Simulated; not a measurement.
Computed with an electronic-structure code, DFT PBE, scalar-relativistic, plane waves, PAW. All cells share a 420 eV cutoff and Γ-centred k meshes spaced at most about 0.3 Å⁻¹ (about 0.25 or finer for metals, 2π included). No spin polarisation.

Temperature and zero-point effects are left out.

Compare these two cells of SnBi5O2, each relaxed at this level.

A.

```
Sn Bi O
1.0
     3.40368    0.00000    0.00000
    -1.70184    2.94767    0.00000
     0.00000    0.00000   20.43419
Sn Bi O
1 5 2
Direct
  0.00000 0.00000 0.00000
  0.66667 0.33333 0.20803
  0.33333 0.66667 0.79197
  0.33333 0.66667 0.34848
  0.00000 0.00000 0.50000
  0.66667 0.33333 0.65152
  0.33333 0.66667 0.04718
  0.66667 0.33333 0.95282
```

B.

```
Sn Bi O
1.0
     3.95118    0.00000    0.00000
     0.00000    3.95118    0.00000
     0.00000    0.00000   12.86215
Sn Bi O
1 5 2
Direct
  0.00000 0.00000 0.41411
  0.00000 0.00000 0.10431
  0.50000 0.50000 0.90394
  0.00000 0.00000 0.72598
  0.50000 0.50000 0.58461
  0.50000 0.50000 0.28032
  0.00000 0.50000 0.00336
  0.50000 0.00000 0.00336
```

Question: Which form is favoured at zero pressure, and by what margin per atom?

Answer: A is lower, by 9 meV/atom. A has space group P-3m1 (No. 164), 25.6 Å³/atom and no gap on its mesh; B has space group P4mm (No. 99), 25.1 Å³/atom and no gap. Counting Bi or Sn atoms around O (for each partner element, those within 1.25 times its shortest distance or 1.15 times the sum of covalent radii, where it is the nearest in units of that sum or under 1.3), A has O 3 and B has O 4. Both come from invented guesses. The lowest form computed isn't among them: it has space group C2/m (No. 12), 26.6 Å³/atom and lies 94 meV/atom below the best shown.

For metals, differences of a few meV/atom aren't resolved. These runs have no spin–orbit coupling, which can matter for Bi. In P-3m1, P4mm an odd number of electrons in the primitive cell allows no gap without spin; a larger cell or a magnetic state could open one. Cells relaxed within their symmetry can be saddle points. Some structure types and database cells were kept out of the candidates from the start, so a known form may be missing.
